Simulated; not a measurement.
Ag₂S: all-electron results

```
CELL_PARAMETERS angstrom
0.00000 3.11770 3.11770
3.11770 0.00000 3.11770
3.11770 3.11770 0.00000
ATOMIC_POSITIONS crystal
S 0.00000 0.00000 0.00000
Ag 0.25000 0.25000 0.25000
Ag 0.75000 0.75000 0.75000
```

Atoms are numbered in the order listed.

The structure comes from a relaxation in the same program, started in the fluorite type, and has space group Fm-3m. Whether it is a known phase or the ground state wasn't checked.

Levels of theory: DFT, PBE, all-electron LAPW, scalar-relativistic; DFT, PBE, PAW with the program's default frozen-core files, scalar-relativistic.

For LAPW: a Γ-centred 11×11×11 k mesh, Fermi–Dirac smearing of 0.05 eV, basis error target 0.5 meV/atom, no spin polarisation. PAW takes a cutoff of 420 eV at this cell. The runs share mesh, smearing and spin set-up. Values come from LAPW unless marked.

```
Pressure at this cell : 0.02 GPa
Volume per atom       : 20.20 Å³
```

Problem. Predict this quantity. Löwdin charges (with 0.22 e of the cell spilling out of the atomic basis, so their sizes and signs hang on that basis).

Solution. S1 -0.78, Ag2 0.50 e.

Problem. Predict this quantity. Density of states at the Fermi level (0.2 eV bin).

Solution. 0.05 states/eV per cell.

Problem. Bader charges (from the PAW run): what does the calculation give?

Solution. S1 -0.69, Ag2 +0.34 e.

Problem. Give the computed value. Band gap.

Solution. None at this level of theory (metallic, semimetallic, or a small gap that the functional closes).

Timing: of two timed runs behind this (inputs of 3 atoms), the shorter took 22 s of wall time and the longer 47 s, on one thread (processor not recorded). The program was a development build.
